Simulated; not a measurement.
Structure search for Ti₄As₂Se

Computed with DFT PBE, scalar-relativistic, plane waves, PAW. All cells share a 420 eV cutoff and Γ-centred k meshes spaced at most about 0.3 Å⁻¹ (about 0.25 or finer for metals, 2π included). Cells run with spin keep no moment; the others have no spin polarisation.

Formation energies are uncorrected and refer to the elements' standard structures at the same level.

These are static total energies at zero pressure. The comparison covers the computed candidates alone. The reference forms of As and Se are held partly by dispersion forces, which this level lacks.

Invented guesses were relaxed alike, and ends that match in structure were merged. ΔE counts from the first row. Coordination counts As or Se atoms around Ti (for each partner element, those within 1.25 times its shortest distance or 1.15 times the sum of covalent radii, where it is the nearest in units of that sum or under 1.3; a slash parts the counts of unlike sites). The ends were matched against large subsets of the Crystallography Open Database and the Materials Project, so a missing match doesn't prove that a structure is unreported.

```
#                         reached from  type and space group  atoms  Å³/atom  coordination  ΔE (meV/atom)  gap on mesh (eV)  in databases
1  a cell proposed by chemical analogy       I-42d (No. 122)     14     16.3          Ti 6              0              0.00      no match
2  a cell proposed by chemical analogy       P-3m1 (No. 164)      7     17.8        Ti 3/6            184              0.00      no match
3  a cell proposed by chemical analogy        R-3m (No. 166)      7     18.1        Ti 3/6            208              0.00      no match
```

The lowest: Space group I-42d (No. 122), tetragonal, a = 7.704 Å, c = 7.707 Å. Ti has 4 As at 2.60–2.72 Å, 2 Se at 2.64–2.73 Å and 3 Ti at 2.88–2.98 Å; As has 8 Ti at 2.60–2.72 Å; around Se lie 8 Ti at 2.64–2.73 Å. Its energy over the elements is −0.88 eV/atom. Whether it is stable depends on the other phases of the system, which aren't compared here. An observed structure of this formula, if there is one, may be missing.

```cif
data_structure
_symmetry_space_group_name_H-M 'I-42d'
_symmetry_Int_Tables_number 122
_cell_length_a 7.7037
_cell_length_b 7.7037
_cell_length_c 7.7072
_cell_angle_alpha 90.000
_cell_angle_beta 90.000
_cell_angle_gamma 90.000
_cell_volume 457.39
loop_
_atom_site_label
_atom_site_type_symbol
_atom_site_symmetry_multiplicity
_atom_site_Wyckoff_symbol
_atom_site_fract_x
_atom_site_fract_y
_atom_site_fract_z
_atom_site_occupancy
Ti1 Ti 16 e 0.42189 0.17037 0.44907 1
As1 As 8 d 0.25000 0.62695 0.87500 1
Se1 Se 4 a 0.00000 0.50000 0.25000 1
```

The second: Space group P-3m1 (No. 164), trigonal, a = 3.405 Å, c = 12.392 Å. Around Ti on its first site lie 3 As at 2.58 Å, 3 Se at 2.63 Å and 7 Ti at 3.36–3.40 Å; Ti on its second site has 3 As at 2.59 Å, 3 Ti at 2.92 Å and 7 Ti at 3.36–3.40 Å; As has 6 Ti at 2.58–2.59 Å; around Se lie 6 Ti at 2.63 Å. Counting As or Se atoms around Ti, the first has Ti 6 and the second has Ti 3/6. Cells relaxed within their symmetry can be saddle points. Some structure types and database cells were kept out of the candidates from the start, so a known form may be missing.
